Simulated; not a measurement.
Method: DFT PBE, scalar-relativistic, plane waves, PAW. All cells share a 420 eV cutoff and Γ-centred k meshes spaced about 0.3 Å⁻¹ or finer (0.25 for metals, 2π included). No spin polarisation in the final relaxations.

Temperature and zero-point effects are left out. All come from trial cells, and lower structures may exist.

Problem. These unrelaxed guesses for AlIn2B2As are each relaxed within their symmetry. Order them by the energy at which they end, lowest first.
1.

```xyz
6
Lattice="3.8430 -3.5802 0.0000 3.8430 3.5802 0.0000 -2.1099 0.0000 4.2921" Properties=species:S:1:pos:R:3 pbc="T T T"
Al    7.0654    0.0000    0.1784
In    4.9502   -1.9521    0.0717
In    4.9502    1.9521    0.0717
B     5.4087    0.0000    0.6575
B    -1.3402    0.0000    2.8972
As    3.2023    0.0000    1.8551
```

2.

```xyz
6
Lattice="-1.9189 1.9189 8.0409 1.9189 -1.9189 8.0409 1.9189 1.9189 -8.0409" Properties=species:S:1:pos:R:3 pbc="T T T"
Al    1.9189    0.0000    4.0204
In    0.0000    0.0000    5.4518
In    0.0000    0.0000   10.6299
B     0.0000    1.9189    1.1253
B     0.0000    1.9189    6.9155
As    0.0000    0.0000    0.0000
```

3.

```xyz
6
Lattice="3.9837 0.0000 0.0000 -1.9918 3.4500 0.0000 0.0000 0.0000 8.8717" Properties=species:S:1:pos:R:3 pbc="T T T"
Al    1.9918    1.1500    0.0000
In    0.0000    0.0000    2.5727
In    0.0000    0.0000    6.2990
B     0.0000    2.3000    5.4655
B     0.0000    2.3000    3.4062
As    0.0000    0.0000    0.0000
```

Solution. 1 (ends in Cm, 0 meV/atom), 2 (ends in I-4m2, 47 meV/atom), 3 (ends in P-6m2, 136 meV/atom). Even the lowest end lies +0.37 eV/atom against the elements.

With atoms moved at random, Cm (by 48 meV/atom) fell into a lower structure. Without a clear test, and held by symmetry: I-4m2 and P-6m2.

Some structure types and database cells were kept out of the candidates from the start, so a known form may be missing.

Cost: 6 of the runs behind this (PBE cell relaxation; inputs of 6 atoms) needed 42 s to 6.2 min of wall time each (median 2.4 min), on one thread of Arm Neoverse V1. Launch command: `dft run input.yaml --threads 1 --pin off --max-ram 2560MiB --backend cpu --events-out ev --progress --plain --runs-dir out`. The hosts were shared, so the times are rough. The program was a development build.
